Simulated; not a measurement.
Method: DFT PBE, scalar-relativistic, plane waves, PAW. Settings: cutoff 420 eV, Γ-centred meshes spaced at most about 0.3 Å⁻¹, and about 0.25 Å⁻¹ or finer for metals (2π included), Gaussian smearing. Collinear spin in cells that started with moments and kept them past the coarse steps, no spin elsewhere.

Temperature and zero-point effects are left out. All come from trial cells, and lower structures may exist.

Question: Which of these relaxed structures of ZrV3Se is the lowest in energy?
A.

```xyz
5
Lattice="4.4965 0.0000 0.0000 0.0000 4.4965 0.0000 0.0000 0.0000 4.4965" Properties=species:S:1:pos:R:3 pbc="T T T"
Zr    0.0000    0.0000    0.0000
V     0.0000    2.2483    2.2483
V     2.2483    2.2483    0.0000
V     2.2483    0.0000    2.2483
Se    2.2483    2.2483    2.2483
```

B.

```xyz
5
Lattice="4.6285 0.0000 0.0000 -2.3143 4.0084 0.0000 0.0000 0.0000 4.7979" Properties=species:S:1:pos:R:3 pbc="T T T"
Zr    0.0000    2.6723    0.0000
V     2.3143    1.3361    1.0783
V     2.3143    1.3361    3.7196
V     0.0000    0.0000    0.0000
Se    0.0000    0.0000    2.3989
```

Answer: B. It has space group P-6m2 (No. 187); the next, A, with the antiperovskite type, space group Pm-3m (No. 221), lies 59 meV/atom higher. Largest moments: B 0.1 μB, A no spin. Counting V or Zr atoms around Se (for each partner element, those within 1.25 times its shortest distance or 1.15 times the sum of covalent radii, where it is the nearest in units of that sum or under 1.3; a plus sign parts groups by distance over the sum of covalent radii), the lowest has Se 2+12 and the next has Se 6. Even the lowest lies +0.32 eV/atom against the elements.

No Hubbard U is applied to the 3d shell of V. Another magnetic order may lie lower. Trial moments died out on the coarse mesh in Pm-3m; another magnetic start might hold. Cells relaxed within their symmetry can be saddle points. Some types were kept out of the candidates beforehand, so the set may lack a known form.

Wall-clock times with 5 atoms in the input, where recorded: PBE single point, 19 s; PBE cell relaxation (2 runs), 24 s to 15 min each. They ran on one thread of Arm Neoverse V2. Launch command: `dft run input.yaml --threads 1 --pin off --max-ram 2560MiB --backend cpu --events-out ev --progress --plain --runs-dir out`. Each time covers all that its run computed. The hosts were shared, so the times are rough. The program was a development build.
